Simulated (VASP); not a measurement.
Runs of VASP 6.6.1 on SnSeS. The cell holds a slab with vacuum, 3 atoms: a = 3.670 Å, b = 3.670 Å, c = 32.000 Å, α = 90.00°, β = 90.00°, γ = 120.00°. The cell was built by a generator and needn't be a form met in nature.

```tsv
cell	k mesh	smearing	further INCAR settings	gap on the mesh (eV)	largest force (eV/Å)
P3m1, 124.44 Å³/atom	12 × 12 × 1	gaussian 0.01 eV	ALGO = Fast; EDIFF = 1e-06; NBANDS = 20	0.16	0.02
P3m1, 124.42 Å³/atom	9 × 9 × 1	gaussian 0.1 eV	ALGO = Fast; EDIFF = 1e-07; NBANDS = 20	(a)	0.02
P3m1, 124.42 Å³/atom	12 × 12 × 1	gaussian 0.01 eV	ALGO = Fast; EDIFF = 1e-07; NBANDS = 20	0.16	0.01
P3m1, 97.9 Å³/atom	9 × 9 × 1	gaussian 0.1 eV	ALGO = Fast; EDIFF = 1e-07; NBANDS = 20	0.36	5.96
```

Alike in all rows: task single point; level PBE+D3(BJ); potentials or basis VASP PAW PBE potentials, release 64 (Sn_d, S, Se); no spin polarisation; cutoff (eV) 520.

Problem. Fill in the values left out.

Solution. (a) 0.23.

Caveats: spin-orbit coupling is left out, which moves the levels of the heavy elements.

A k mesh can miss the band edges, and the runs leave out spin-orbit coupling on Se, Sn.

Cost: 4 timed runs behind this (PBE+D3(BJ) single point; inputs of 3 atoms) took 2.9 to 5.4 min of wall time each, on one MPI rank of AMD EPYC 7R13 (Zen 3). Launch command: `mpirun -np 1 vasp_std > vasp.out`. The hosts were shared with other jobs, which can slow a run.
